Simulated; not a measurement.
# TlCl: the cell at several levels of theory

The task here is to estimate one member of a computed series from the others.

Program: an electronic-structure code. PAW datasets, plane waves, zero pressure. Spin-unpolarised throughout. Whether this structure exists isn't addressed.

## Starting point

This is the cell as the run starts from it, not yet at rest; its lengths are not the crystal's.

It is cubic, Fm-3m (No. 225); a = 4.989 Å in the conventional setting, 15.52 Å³ an atom. Tl has 6 Cl at 2.49 Å; Cl has 6 Tl at 2.49 Å.

Structure file:

```cif
data_structure
_symmetry_space_group_name_H-M 'Fm-3m'
_symmetry_Int_Tables_number 225
_cell_length_a 4.9892
_cell_length_b 4.9892
_cell_length_c 4.9892
_cell_angle_alpha 90.000
_cell_angle_beta 90.000
_cell_angle_gamma 90.000
_cell_volume 124.19
loop_
_atom_site_label
_atom_site_type_symbol
_atom_site_symmetry_multiplicity
_atom_site_Wyckoff_symbol
_atom_site_fract_x
_atom_site_fract_y
_atom_site_fract_z
_atom_site_occupancy
Tl1 Tl 4 a 0.00000 0.00000 0.00000 1
Cl1 Cl 4 b 0.50000 0.00000 0.00000 1
```

Set-up of the first run:

The input, input.yaml:

```yaml
crystal:
  lattice:
    - [0.0, 2.494598, 2.494598]
    - [2.494598, 0.0, 2.494598]
    - [2.494598, 2.494598, 0.0]
  atoms:
    - { symbol: Tl, position: [0.0, 0.0, 0.0] }
    - { symbol: Cl, position: [0.5, 0.5, 0.5] }
kpoints:
  mp_grid: { grid: [8, 8, 8] }
hamiltonian:
  xc: pbe
scf:
  occupations: { method: fermi_dirac, width: 0.02 }
relax:
  f_tol: 0.005
  cell: {}
```

Started as:

```console
> dft run input.yaml --threads 2 --pin off --max-ram 2211MiB --backend cpu --events-out ev --progress --plain --runs-dir out
```

Steps of the session up to this table: PBE: cell and atoms; r2SCAN: cell and atoms; Relaxing with PBEsol; LDA: cell and atoms; HSE06: cell and atoms.

One of the session's tables, all rows but one given; the rest of the session is left out.

It belongs to the step «The cells side by side». 

```
 level  a (Å)  volume (Å³/atom)
   PBE  6.531            34.827
r2SCAN  6.433            33.273
PBEsol  6.336            31.791
   LDA  6.199            29.779
 HSE06      ?                 ?
```

Q: Estimate the row for HSE06 from the others.

As computed: a (Å): 6.518; volume (Å³/atom): 34.610. In the column «a (Å)» it lies between r2SCAN (6.433) and PBE (6.531).

LDA gives the smallest cell and PBE the largest; they differ by 17.0 % in volume, a mean of 5.4 % in length. The meshes differ: PBE 8×8×8, r2SCAN 6×6×6, PBEsol 6×6×6, LDA 6×6×6, HSE06 4×4×4.

Wall-clock times with 2 atoms in the input: PBEsol relaxation, 3.8 s; LDA relaxation, 4.5 s; r2SCAN relaxation, 8.4 s; PBE relaxation, 13 s; HSE06 relaxation, 55 s. They ran on 2 threads of Intel Xeon Platinum 8259CL (Skylake/Cascade Lake). Each time covers all that its run computed. The hosts were shared, so the times are rough. The program was a development build.
